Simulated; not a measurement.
## Cs2ThCl6: single run

Run with:

```bash
dft run input.yaml --threads 1 --pin off --max-ram 2560MiB --backend cpu --events-out ev --progress --plain --runs-dir out
```

Input:

```yaml
crystal:
  lattice:
    - [7.82612403, -0.01351378, 0.05718964]
    - [-3.92476537, 6.75568279, -0.0219006]
    - [0.04535243, 0.00612968, 6.23300932]
  atoms:
    - { symbol: Th, position: [0.001893, 0.009876, 0.012198] }
    - { symbol: Cl, position: [0.191801, 0.821342, 0.234867] }
    - { symbol: Cl, position: [0.197098, 0.37127, 0.266872] }
    - { symbol: Cl, position: [0.63926, 0.832849, 0.253492] }
    - { symbol: Cl, position: [0.831409, 0.176645, 0.748099] }
    - { symbol: Cl, position: [0.371765, 0.176448, 0.732747] }
    - { symbol: Cl, position: [0.852171, 0.637109, 0.738456] }
    - { symbol: Cs, position: [0.343141, 0.661617, 0.737853] }
    - { symbol: Cs, position: [0.65749, 0.346729, 0.272323] }
kpoints:
  mp_grid: { grid: [3, 3, 3], shift: [0.0, 0.5, 0.0] }
magnetization:
  spin_polarized: false
scf:
  occupations: { method: fermi_dirac, width: 0.0166 }
  max_iter: 60
hamiltonian:
  pseudopotentials: { kind: paw }
  x: r2scan
basis:
  ecutwfc: 500
output:
  forces: true
  stress: true
  eigenvalues: true
```

Origin of the cell: a known structure type with other elements, at an estimated volume, so it need not be a known compound.

Output:

```
Error: YAML parse error: error: line 25 column 3: unknown field `x`, expected one of xc, dispersion, noncollinear_xc, pseudopotentials, hubbard, deformation_potential_offset, integrals
  --> <input>:25:3
   |
23 | hamiltonian:
24 |   pseudopotentials: { kind: paw }
25 |   x: r2scan
   |   ^ unknown field `x`, expected one of xc, dispersion, noncollinear_xc, pseudopotentials, hubbard, deformation_potential_offset, integrals
26 | basis:
27 |   ecutwfc: 500
   |
```

**Question.** What is wrong with this input?

**Answer.** It holds a misspelt key: `hamiltonian.xc` typed as x. The input was rejected before any iteration.

Timing: the run behind this (9 atoms in its input) lasted 0.01 s of wall time on one thread (processor not recorded). The program was a development build.
